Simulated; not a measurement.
# TaN/MgO/TiC: conductance against the thickness of the layer, part 2 of 7

Aim: the conductance of TaN/MgO/TiC junctions as the barrier thickens. The lower electrode is TaN rock salt(111), the upper one TiC rock salt(111); the barrier is MgO rock salt(111) (O and O faces). In the first transport cell, after relaxation, the nearest pair of electrode and barrier is Ta–O at 1.94 Å, along the normal, at the lower face and C–O at 1.33 Å, along the normal, at the upper one. All share a net of side 3.125 Å, which strains the lower electrode by +0.0 %, the upper one by +2.1 % and the barrier by +4.0 %, against typed lattice constants near PBE's. The first steps treat the bulk electrodes alone.

PBE DFT, plane waves, PAW files (the session's first sound run).

So far: The structure; The strained electrode, electrode TaN rock salt(111).

### 3. The strained electrode, electrode TiC rock salt(111)

System of this step: TiC. It takes space group R-3m (No. 166, trigonal). Conventional cell: a = 3.125 Å, b = 3.125 Å, c = 7.391 Å, α = 90.00°, β = 90.00°, γ = 120.00°. Ti has 6 C at 2.18 Å nearest. C has 6 Ti at 2.18 Å nearest. Farther neighbours are not listed.

The electrode is held to the junction's net and relaxed along the normal; its spacing is used for the ideal lead layers.

The input, input.yaml:

```yaml
crystal:
  lattice:
    - [3.125, 0.0, 0.0]
    - [-1.5625, 2.7063293868, 0.0]
    - [0.0, 0.0, 7.3913671822]
  atoms:
    - { symbol: Ti, position: [0.0, 0.0, 0.0] }
    - { symbol: C, position: [0.3333333333, 0.6666666667, 0.1666666667] }
    - { symbol: Ti, position: [0.6666666667, 0.3333333333, 0.3333333333] }
    - { symbol: C, position: [0.0, 0.0, 0.5] }
    - { symbol: Ti, position: [0.3333333333, 0.6666666667, 0.6666666667] }
    - { symbol: C, position: [0.6666666667, 0.3333333333, 0.8333333333] }
kpoints:
  mp_grid: { grid: [12, 12, 4] }
scf:
  occupations: { method: fermi_dirac, width: 0.1 }
  max_iter: 150
hamiltonian:
  xc: pbe
relax:
  f_tol: 0.01
  max_steps: 40
  cell: { fix: [a, b, angles] }
```

On the command line:

```bash
$ dft run input.yaml --threads 4 --pin off --max-ram 12288MiB --backend cpu --events-out ev --progress --plain --runs-dir out
```

Numbers of over 12 decimals in the logs are rounded to 6 here.

The program printed:

```text
[...]
Crystal: 6 atoms, lattice volume = 62.511 Å³
Basis set: ecut = 420 eV, 1237 PW (Γ), exchange–correlation on 48×48×100 points (8 copies of the dense FFT grid, shifted against one another)
Bands: 30, of which v1, the nominal top of the filled ones, is band 24 counted from 1 (23 counted from 0)
Symmetry: 36 space group operations
[...]
k-points: 69 of 576
[...]
SCF iter   1: F=—  HF=-8256.753905 eV  |F-HF|=—  |Δ(HF+E_count)|=         —  Δρ=3.74e-3  dr2=5.80e-3  ethr=1.77e-3  ⟨swp⟩=4.0  Hψ=7770  notcnv=0
[...]
SCF iter   6: F=-8256.752847 eV  HF=-8256.752847 eV  |F-HF|=2.40e-9  |Δ(HF+E_count)|=   2.12e-9  Δρ=7.67e-6  dr2=2.39e-8  ethr=2.08e-10  ⟨swp⟩=4.0  Hψ=6106  notcnv=0
SCF 1 converged in 6 iterations: F = -8256.752847 eV  dr2 = 2.39e-8
[...]
relax step   1: F+E_penalty+E_count = -8256.75284710 eV  Δ(F+E_penalty+E_count) = +0.000e0 eV  max|allowed force component| = 8.156e-26 eV/Å  Δτ_max = 0.0000 Å  P = -5.749 GPa  Ω = 62.511 Å³  fix = [a, b, alpha, beta, gamma]  reactions: a -9.414, b -9.414 GPa  (6 SCF iters, dr2 threshold 1.00e-7 eV, accepted)
Crystal: 6 atoms, lattice volume = 62.811 Å³
[...]
SCF iter   5: F=-8256.753359 eV  HF=-8256.753359 eV  |F-HF|=2.51e-8  |Δ(HF+E_count)|=   1.48e-7  Δρ=9.15e-6  dr2=5.42e-8  ethr=1.25e-9  ⟨swp⟩=4.0  Hψ=6025  notcnv=0
SCF 2 converged in 5 iterations: F = -8256.753359 eV  dr2 = 5.42e-8
relax step   2: F+E_penalty+E_count = -8256.75335892 eV  Δ(F+E_penalty+E_count) = -5.118e-4 eV  max|allowed force component| = 1.982e-25 eV/Å  Δτ_max = 0.0000 Å  P = -6.838 GPa  Ω = 62.811 Å³  energy of the carried Pulay correction = -4.857e-4 eV  fix = [a, b, alpha, beta, gamma]  reactions: a -10.001, b -10.001 GPa  (5 SCF iters, dr2 threshold 6.00e-7 eV, accepted)
Crystal: 6 atoms, lattice volume = 62.738 Å³
[...]
SCF iter   4: F=-8256.753596 eV  HF=-8256.753596 eV  |F-HF|=1.40e-8  |Δ(HF+E_count)|=   7.41e-8  Δρ=9.86e-6  dr2=4.32e-8  ethr=1.25e-9  ⟨swp⟩=4.0  Hψ=5992  notcnv=0
SCF 3 converged in 4 iterations: F = -8256.753596 eV  dr2 = 4.32e-8
relax step   3: F+E_penalty+E_count = -8256.75359577 eV  Δ(F+E_penalty+E_count) = -2.368e-4 eV  max|allowed force component| = 9.401e-26 eV/Å  Δτ_max = 0.0000 Å  P = -6.574 GPa  Ω = 62.738 Å³  energy of the carried Pulay correction = -3.672e-4 eV  fix = [a, b, alpha, beta, gamma]  reactions: a -9.860, b -9.860 GPa  (4 SCF iters, dr2 threshold 6.00e-7 eV, accepted)
[...]
SCF iter   5: F=-8256.753981 eV  HF=-8256.753981 eV  |F-HF|=3.64e-12  |Δ(HF+E_count)|=  8.00e-11  Δρ=1.31e-7  dr2=1.07e-11  ethr=1.00e-12  ⟨swp⟩=4.0  Hψ=6254  notcnv=0
SCF 4 converged in 5 iterations: F = -8256.753981 eV  dr2 = 1.07e-11
relax step   4: F+E_penalty+E_count = -8256.75398092 eV  Δ(F+E_penalty+E_count) = -3.852e-4 eV  max|allowed force component| = 6.923e-26 eV/Å  Δτ_max = 0.0000 Å  P = -6.568 GPa  Ω = 62.738 Å³  fix = [a, b, alpha, beta, gamma]  reactions: a -9.857, b -9.857 GPa  stress off target by 1.11e-2 GPa on what of the cell is left free  SCF on the basis re-selected at this cell (its energy is not comparable with the rows above)  (5 SCF iters)
basis re-selected at this cell: Δ(F+E_penalty+E_count) = -3.852e-4 eV, ΔP = +0.007 GPa vs the last step (what re-selecting the basis moved, of the pressure what is left beyond the Pulay correction that the steps carried, after the strain that the cell walked since its last selection, with what the two solves' SCF thresholds leave and, on support functions, any second-order correction that the steps lacked; it is no m [...]
SCF converged after 5 iterations
Free energy (F): -8256.753981 eV
[...]
Internal energy: -8256.722704 eV  (E = F + TS)
E sigma→0 (E₀):  -8256.738342 eV
Entropy (-TS):   -0.031277 eV (-5.213 meV/atom)
Fermi energy:    14.233760 eV
[...]
--- Stress (GPa, compression-positive) ---
       -9.856869       0.000000       0.000000
        0.000000      -9.856869       0.000000
        0.000000       0.000000       0.011070
  P = ⅓ Tr σ = -6.5676 GPa (-65.676 kbar)
--- Relaxed structure (3 steps of the walk, 3 accepted, 1 SCFs on fresh bases) ---
[...]
cell:  # Å, volume = 62.7379 Å³
    - [3.125000, 0, 0]
    - [-1.562500, 2.706329, 0]
    - [0, 0, 7.418213]
  atoms:
    - { symbol: Ti, position: [0, 0, 0] }
    - { symbol: C, position: [0.333333, 0.666667, 0.166667] }
    - { symbol: Ti, position: [0.666667, 0.333333, 0.333333] }
    - { symbol: C, position: [0, 0, 0.500000] }
    - { symbol: Ti, position: [0.333333, 0.666667, 0.666667] }
    - { symbol: C, position: [0.666667, 0.333333, 0.833333] }
```

It took 5.6 s on 4 threads of Arm Neoverse V2, shared host; peak memory 0.46 GiB.

The steps of the relaxation:

```
step  energy less that of the first step (eV)  largest force component (eV/Å)  pressure (GPa)  volume (Å³)
   1                                   0.0000                          0.0000           -5.75        62.51
   2                                  -0.0005                          0.0000           -6.84        62.81
   3                                  -0.0007                          0.0000           -6.57        62.74
  4*                                  -0.0011                          0.0000           -6.57        62.74
```

Relaxation steps marked * repeat the geometry before them on a plane-wave basis chosen anew for their cell, so energy and pressure can jump there.

The run keeps the 36 symmetry operations that it works with, so distortions that break them were not tested.

```
conventional cell, symmetrised  before  after  change
                         a (Å)   3.125  3.125  -0.0 %
                         b (Å)   3.125  3.125  -0.0 %
                         c (Å)   7.391  7.418  +0.4 %
              volume (Å³/atom)   10.42  10.46  +0.4 %
```

Final coordinates:

```xyz
6
Lattice="3.1250 0.0000 0.0000 -1.5625 2.7063 0.0000 0.0000 0.0000 7.4182" Properties=species:S:1:pos:R:3 pbc="T T T"
Ti    0.0000    0.0000    0.0000
C     0.0000    1.8042    1.2364
Ti    1.5625    0.9021    2.4727
C     0.0000    0.0000    3.7091
Ti    0.0000    1.8042    4.9455
C     1.5625    0.9021    6.1818
```

This step gave:

| Property | Result |
| --- | --- |
| free energy | -8256.7540 eV |
| Fermi energy | 14.23 eV |
| pressure | -6.568 GPa |

The cell grew by 0.4 % in volume.

### 4. Relaxation

System of this step: TaN/MgO/TiC. The cell holds 15 atoms: 2 N, 2 Ta, 4 O, 3 Mg, 2 C and 2 Ti. Its edges and angles: a = 3.125 Å, b = 3.125 Å, c = 34.560 Å, α = 90.0°, β = 90.0°, γ = 120.0°. Vacuum lies along c.

Tunnelling depends exponentially on distance, so the interfaces are relaxed first. A short slab in vacuum serves: only the barrier and the layers next to it are taken over, and later cells can add or drop layers in the barrier's middle. The dipole correction removes the field that unlike faces would set up across the vacuum.

The input, input.yaml:

```yaml
crystal:
  lattice:
    - [3.125, 0.0, 0.0]
    - [-1.5625, 2.7063293868, 0.0]
    - [0.0, 0.0, 34.5596773413]
  atoms:
    - { symbol: "N", position: [0.0, 0.0, 0.2314836427] }
    - { symbol: Ta, position: [0.33333333, 0.66666667, 0.2684070726] }
    - { symbol: "N", position: [0.66666667, 0.33333333, 0.3053305026] }
    - { symbol: Ta, position: [0.0, 0.0, 0.3422539326] }
    - { symbol: O, position: [0.0, 0.0, 0.4119883799] }
    - { symbol: Mg, position: [0.33333333, 0.66666667, 0.4464978083] }
    - { symbol: O, position: [0.66666667, 0.33333333, 0.4810072368] }
    - { symbol: Mg, position: [0.0, 0.0, 0.5155166652] }
    - { symbol: O, position: [0.33333333, 0.66666667, 0.5500260937] }
    - { symbol: Mg, position: [0.66666667, 0.33333333, 0.5845355221] }
    - { symbol: O, position: [0.0, 0.0, 0.6190449505] }
    - { symbol: C, position: [0.0, 0.0, 0.6615800699] }
    - { symbol: Ti, position: [0.33333333, 0.66666667, 0.697225499] }
    - { symbol: C, position: [0.66666667, 0.33333333, 0.7328709282] }
    - { symbol: Ti, position: [0.0, 0.0, 0.7685163573] }
kpoints:
  mp_grid: { grid: [8, 8, 1] }
scf:
  occupations: { method: fermi_dirac, width: 0.1 }
  max_iter: 150
hamiltonian:
  xc: pbe
efield:
  axis: 3
  dipole_correction: true
relax:
  f_tol: 0.04
  max_steps: 60
output:
  forces: true
```

The program printed:

```text
[...]
Crystal: 15 atoms, lattice volume = 292.281 Å³
Basis set: ecut = 420 eV, 5659 PW (Γ), exchange–correlation on 48×48×480 points (8 copies of the dense FFT grid, shifted against one another)
Bands: 76, of which v1, the nominal top of the filled ones, is band 61 counted from 1 (60 counted from 0)
Symmetry: 6 space group operations
[...]
k-points: 10 of 64 (time reversal used)
[...]
SCF iter   1: F=—  HF=-34183.102613 eV  |F-HF|=—  |Δ(HF+E_count)|=         —  Δρ=2.06e-2  dr2=1.65e1  ethr=1.77e-3  p=0.150 e·Å  D=9.30e-2 V/Å  ΔV_dip=-3.21 eV  dr2_dipole=4.84e0  V_vac-E_F(+/−)=3.98/7.18 eV  ⟨swp⟩=8.0  Hψ=3471  notcnv=0  defer=8
efield: sawtooth ramp at fractional position 0.9500 (placed from the atoms, in the widest stretch of the axis that holds none; the zero of the levels goes with the place), width 0.1000; the density the first Hamiltonian is built on has a dipole p = 0.150 e·Å; the dipole correction subtracts the counter field D = 9.30e-2 V/Å, which shifts the + side's vacuum level by -3.21 eV against the − side's; the planar-averaged density in the ramp window peaks in size at 6.9e-5 e/Å³
[...]
SCF iter   2: F=—  HF=-34182.900098 eV  |F-HF|=—  |Δ(HF+E_count)|=   2.03e-1  Δρ=5.89e-3  dr2=2.46e-1  ethr=1.77e-3  p=0.152 e·Å  D=9.43e-2 V/Å  ΔV_dip=-3.26 eV  dr2_dipole=2.18e-4  V_vac-E_F(+/−)=4.48/7.74 eV  ⟨swp⟩=2.0  Hψ=983  notcnv=0  defer=12
[...]
SCF iter   9: F=-34182.882327 eV  HF=-34182.882345 eV  |F-HF|=1.84e-5  |Δ(HF+E_count)|=   1.14e-5  Δρ=7.38e-5  dr2=2.47e-5  ethr=3.28e-8  p=0.147 e·Å  D=9.12e-2 V/Å  ΔV_dip=-3.15 eV  dr2_dipole=2.59e-6  V_vac-E_F(+/−)=4.45/7.60 eV  ⟨swp⟩=5.1  Hψ=2604  notcnv=0
WARN: efield: at this solve's end the planar-averaged density reaches 1.01e-5 e/Å³ inside the ramp window [0.9211, 0.0789] (bound 1e-5 e/Å³), and -3.65e-6 e/Å³ on another of its planes; the window's nearer edge stands 5.27 Å from this solve's nearest atom along the axis. Its work functions, free energy, forces, stress, dipole, levels and responses can be off, and this figure does not tell by how much. A short vacuum, a low `basis.ecutwfc` or `basis.ecutrho_ratio` and negative occupations (`scf.occupations.method`) can put density there. See the manual's quickstart, § The vacuum guard
SCF 1 converged in 9 iterations: F = -34182.882327 eV  dr2 = 2.47e-5
[...]
relax step   1: F+E_penalty+E_count = -34182.88232672 eV  Δ(F+E_penalty+E_count) = +0.000e0 eV  max|allowed force component| = 4.986e0 eV/Å  Δτ_max = 0.0000 Å  (9 SCF iters, dr2 threshold 4.00e-5 eV, accepted)
[...]
SCF iter   1: F=—  HF=-34185.719128 eV  |F-HF|=—  |Δ(HF+E_count)|=         —  Δρ=1.89e-2  dr2=1.90e1  ethr=3.10e-3  p=0.147 e·Å  D=9.11e-2 V/Å  ΔV_dip=-3.15 eV  dr2_dipole=1.85e1  V_vac-E_F(+/−)=4.30/7.45 eV  ⟨swp⟩=6.5  Hψ=2129  notcnv=0  defer=6
efield: sawtooth ramp at fractional position 0.9500 (handed on by an earlier solve), width 0.1000; the density the first Hamiltonian is built on has a dipole p = 0.147 e·Å; the dipole correction subtracts the counter field D = 9.11e-2 V/Å, which shifts the + side's vacuum level by -3.15 eV against the − side's; the planar-averaged density in the ramp window peaks in size at 1.3e-5 e/Å³
[...]
SCF iter   2: F=—  HF=-34185.417481 eV  |F-HF|=—  |Δ(HF+E_count)|=   3.02e-1  Δρ=1.46e-2  dr2=1.41e0  ethr=3.10e-3  p=0.033 e·Å  D=2.05e-2 V/Å  ΔV_dip=-0.71 eV  dr2_dipole=5.70e-1  V_vac-E_F(+/−)=4.40/5.10 eV  ⟨swp⟩=3.3  Hψ=1385  notcnv=0  defer=9
[...]
SCF iter  10: F=-34185.244879 eV  HF=-34185.244910 eV  |F-HF|=3.05e-5  |Δ(HF+E_count)|=   7.40e-6  Δρ=5.05e-5  dr2=2.18e-5  ethr=8.20e-8  p=0.065 e·Å  D=4.03e-2 V/Å  ΔV_dip=-1.39 eV  dr2_dipole=1.55e-5  V_vac-E_F(+/−)=4.45/5.84 eV  ⟨swp⟩=3.0  Hψ=2711  notcnv=0
[...]
SCF 2 converged in 10 iterations: F = -34185.244879 eV  dr2 = 2.18e-5
[...]
relax step   2: F+E_penalty+E_count = -34185.24487939 eV  Δ(F+E_penalty+E_count) = -2.363e0 eV  max|allowed force component| = 2.914e0 eV/Å  Δτ_max = 0.1943 Å  (10 SCF iters, dr2 threshold 1.00e-4 eV, accepted)
SCF iter   1: F=—  HF=-34186.123421 eV  |F-HF|=—  |Δ(HF+E_count)|=         —  Δρ=1.73e-2  dr2=6.11e0  ethr=3.10e-3  p=0.065 e·Å  D=4.03e-2 V/Å  ΔV_dip=-1.39 eV  dr2_dipole=6.13e-3  V_vac-E_F(+/−)=4.33/5.73 eV  ⟨swp⟩=6.5  Hψ=2378  notcnv=0  defer=4
[...]
SCF iter   9: F=-34185.719821 eV  HF=-34185.719841 eV  |F-HF|=1.99e-5  |Δ(HF+E_count)|=   1.13e-5  Δρ=6.93e-5  dr2=2.11e-5  ethr=8.20e-8  p=0.046 e·Å  D=2.86e-2 V/Å  ΔV_dip=-0.99 eV  dr2_dipole=5.92e-6  V_vac-E_F(+/−)=4.40/5.39 eV  ⟨swp⟩=3.1  Hψ=2771  notcnv=0
SCF 3 converged in 9 iterations: F = -34185.719821 eV  dr2 = 2.11e-5
relax step   3: F+E_penalty+E_count = -34185.71982084 eV  Δ(F+E_penalty+E_count) = -4.749e-1 eV  max|allowed force component| = 3.693e0 eV/Å  Δτ_max = 0.1946 Å  (9 SCF iters, dr2 threshold 1.00e-4 eV, accepted)
[...]
relax step   4: F+E_penalty+E_count = -34186.00679535 eV  Δ(F+E_penalty+E_count) = -2.870e-1 eV  max|allowed force component| = 5.064e-1 eV/Å  Δτ_max = 0.1943 Å  (8 SCF iters, dr2 threshold 1.00e-4 eV, accepted)
[...]
relax step   5: F+E_penalty+E_count = -34186.04809426 eV  Δ(F+E_penalty+E_count) = -4.130e-2 eV  max|allowed force component| = 3.813e-1 eV/Å  Δτ_max = 0.0861 Å  (7 SCF iters, dr2 threshold 1.60e-5 eV, accepted)
[...]
relax step   6: F+E_penalty+E_count = -34186.06628690 eV  Δ(F+E_penalty+E_count) = -1.819e-2 eV  max|allowed force component| = 1.228e-1 eV/Å  Δτ_max = 0.0416 Å  (7 SCF iters, dr2 threshold 9.09e-6 eV, accepted)
[...]
relax step   7: F+E_penalty+E_count = -34186.06685320 eV  Δ(F+E_penalty+E_count) = -5.663e-4 eV  max|allowed force component| = 1.462e-1 eV/Å  Δτ_max = 0.0218 Å  (9 SCF iters, accepted)
[...]
relax step   8: F+E_penalty+E_count = -34186.06810216 eV  Δ(F+E_penalty+E_count) = -1.249e-3 eV  max|allowed force component| = 3.037e-2 eV/Å  Δτ_max = 0.0102 Å  (7 SCF iters, dr2 threshold 2.22e-6 eV, accepted)
[...]
SCF iter   4: F=-34186.068103 eV  HF=-34186.068103 eV  |F-HF|=2.35e-8  |Δ(HF+E_count)|=   1.10e-8  Δρ=2.65e-6  dr2=3.87e-8  ethr=8.20e-11  p=0.055 e·Å  D=3.43e-2 V/Å  ΔV_dip=-1.19 eV  dr2_dipole=7.85e-10  V_vac-E_F(+/−)=4.42/5.60 eV  ⟨swp⟩=3.7  Hψ=2963  notcnv=0
SCF 9 converged in 4 iterations: F = -34186.068103 eV  dr2 = 3.87e-8
relax step   9: F+E_penalty+E_count = -34186.06810251 eV  Δ(F+E_penalty+E_count) = -3.560e-7 eV  max|allowed force component| = 3.134e-2 eV/Å  Δτ_max = 0.0000 Å  (4 SCF iters, accepted)
SCF converged after 4 iterations
Free energy (F): -34186.068103 eV
[...]
Internal energy: -34185.848871 eV  (E = F + TS)
E sigma→0 (E₀):  -34185.958487 eV
Entropy (-TS):   -0.219232 eV (-14.615 meV/atom)
Fermi energy:    5.214353 eV
Dipole field:    D = 0.034294 V/Å  (p = 0.055394 e·Å, saw-weighted, corrected)
Work function:   Φ+ = 4.4178 eV   Φ− = 5.6031 eV
Levels:          The Fermi level and band energies are counted from a zero that moves with the ramp; work functions are not
[...]
--- Forces (eV/Å), atoms counted from 1 ---
  atom   1  N      0.00000000     0.00000000     0.00250231
  atom   2  Ta     0.00000000     0.00000000     0.00130893
  atom   3  N     -0.00000000    -0.00000000     0.00170078
  atom   4  Ta     0.00000000     0.00000000    -0.00937568
  atom   5  O     -0.00000000    -0.00000000    -0.00380160
  atom   6  Mg     0.00000000     0.00000000    -0.00679042
  atom   7  O      0.00000000     0.00000000     0.00889196
  atom   8  Mg     0.00000000     0.00000000     0.00002390
  atom   9  O      0.00000000     0.00000000     0.00917827
  atom  10  Mg    -0.00000000    -0.00000000    -0.01687691
  atom  11  O      0.00000000     0.00000000     0.03136129
  atom  12  C      0.00000000     0.00000000    -0.01337894
  atom  13  Ti    -0.00000000    -0.00000000    -0.00510046
  atom  14  C     -0.00000000    -0.00000000     0.00214432
  atom  15  Ti     0.00000000     0.00000000    -0.00154303
  max |Σ_I F_I| component: 2.45e-4 eV/Å
--- Relaxed structure (9 steps of the walk, 9 accepted, 0 SCFs on fresh bases) ---
  F+E_penalty+E_count = -34186.06810251 eV   max|allowed force component| = 3.134e-2 eV/Å
  atoms:
    - { symbol: N, position: [2.308802907808757e-17, 0, 0.250288] }
    - { symbol: Ta, position: [0.333333, 0.666667, 0.276587] }
    - { symbol: N, position: [0.666667, 0.333333, 0.314934] }
    - { symbol: Ta, position: [1.5965499346019198e-17, 0, 0.355257] }
    - { symbol: O, position: [-8.154163011916657e-19, 0, 0.411324] }
    - { symbol: Mg, position: [0.333333, 0.666667, 0.440419] }
    - { symbol: O, position: [0.666667, 0.333333, 0.477698] }
    - { symbol: Mg, position: [-5.858816064721172e-18, 0, 0.510745] }
    - { symbol: O, position: [0.333333, 0.666667, 0.547965] }
    - { symbol: Mg, position: [0.666667, 0.333333, 0.581375] }
    - { symbol: O, position: [-6.39982614742605e-18, 0, 0.613833] }
    - { symbol: C, position: [-1.1542167685176665e-17, 0, 0.652179] }
    - { symbol: Ti, position: [0.333333, 0.666667, 0.694377] }
    - { symbol: C, position: [0.666667, 0.333333, 0.729517] }
    - { symbol: Ti, position: [-1.071894205082335e-17, 0, 0.759786] }
```

The job ended after 39 s (4 threads; peak memory 0.93 GiB; 2.5 min of CPU time).

This run has no spin polarisation, although Ti can carry a moment.

Relaxation path:

```
step  energy less that of the first step (eV)  largest force component (eV/Å)
   1                                   0.0000                          4.9858
   2                                  -2.3626                          2.9138
   3                                  -2.8375                          3.6932
   4                                  -3.1245                          0.5064
   5                                  -3.1658                          0.3813
   6                                  -3.1840                          0.1228
   7                                  -3.1845                          0.1462
   8                                  -3.1858                          0.0304
   9                                  -3.1858                          0.0313
```

The run keeps the 6 symmetry operations that it works with, so distortions that break them were not tested.

The atoms that moved most (Å):

```
atom     dx     dy      dz  length
  N1  0.000  0.000   0.650   0.650
 Ta4  0.000  0.000   0.449   0.449
  N3  0.000  0.000   0.332   0.332
 C12  0.000  0.000  -0.325   0.325
Ti15  0.000  0.000  -0.302   0.302
 Ta2  0.000  0.000   0.283   0.283
 Mg6  0.000  0.000  -0.210   0.210
 O11  0.000  0.000  -0.180   0.180
```

The relaxed structure:

```cif
data_structure
_symmetry_space_group_name_H-M 'P 1'
_symmetry_Int_Tables_number 1
_cell_length_a 3.1250
_cell_length_b 3.1250
_cell_length_c 34.5597
_cell_angle_alpha 90.000
_cell_angle_beta 90.000
_cell_angle_gamma 120.000
_cell_volume 292.28
loop_
_atom_site_label
_atom_site_type_symbol
_atom_site_fract_x
_atom_site_fract_y
_atom_site_fract_z
_atom_site_occupancy
N1 N 0.00000 0.00000 0.25029 1
Ta2 Ta 0.33333 0.66667 0.27659 1
N3 N 0.66667 0.33333 0.31493 1
Ta4 Ta 0.00000 0.00000 0.35526 1
O5 O 0.00000 0.00000 0.41132 1
Mg6 Mg 0.33333 0.66667 0.44042 1
O7 O 0.66667 0.33333 0.47770 1
Mg8 Mg 0.00000 0.00000 0.51074 1
O9 O 0.33333 0.66667 0.54797 1
Mg10 Mg 0.66667 0.33333 0.58137 1
O11 O 0.00000 0.00000 0.61383 1
C12 C 0.00000 0.00000 0.65218 1
Ti13 Ti 0.33333 0.66667 0.69438 1
C14 C 0.66667 0.33333 0.72952 1
Ti15 Ti 0.00000 0.00000 0.75979 1
```

This step gave:

| Property | Result |
| --- | --- |
| free energy | -34186.0681 eV |
| Fermi energy | 5.214 eV |

The largest force component on a free atom ends at 0.031 eV/Å. At one or more of this run's solves the program warned of density in the dipole ramp over its bound, where dipole, forces and levels can be off.

(Part 2 of 7 ends here.)

[Logs are printed without paths, hosts, clocks, repeated set-up lines and the standing remarks that a program may print on its own settings, such as how far it seeks lower states.]

[Hosts, paths, dates, database ids (printed as entryN), source tags and the programs' standing remarks are cut or masked in the printed files.]
